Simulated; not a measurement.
## Two states of TiO

```
CELL_PARAMETERS angstrom
2.39413 2.39413 0.00000
-2.39413 2.39413 0.00000
0.00000 0.00000 4.78827
ATOMIC_POSITIONS crystal
Ti 0.00000 0.00000 0.00000
Ti 0.50000 0.50000 0.50000
O 0.50000 0.00000 0.25000
O 0.00000 0.50000 0.75000
```

Level: PBE, with U_eff = 4.12 eV on Ti d (all-electron-ortho-atomic projectors); 420 eV; 7×7×5 Γ-centred mesh; fermi-dirac occupations (width 0.1 eV); the program, fixed geometry.

State A: Ti1 up, Ti2 up (collinear spin). State B: Ti1 up, Ti2 down (collinear spin).

**Question.** Compare the two self-consistent states.

**Answer.** State A is lower by 22.9 meV an atom at zero smearing; in free energy at this smearing B lies +25.4 meV an atom from A.

```
state  free energy (meV/atom)  largest moment in a small sphere (μB)  net moment (μB/cell)  gap on mesh (eV)  pressure (GPa)  largest force (eV/Å)
    A                     0.0                                   1.33                  3.98             metal             7.9                  0.69
    B                    25.4                                   1.29                  0.00         semimetal            14.8                  0.00
```

Origin: a known structure type with other elements, at an estimated volume, so it need not be a known compound. Caveats: the state breaks the symmetry of the cell; atoms or cell far from equilibrium.

Cost: of two timed runs behind this (inputs of 4 atoms), the shorter took 40 s of wall time and the longer 75 s, on one thread (processor not recorded). The program was a development build.
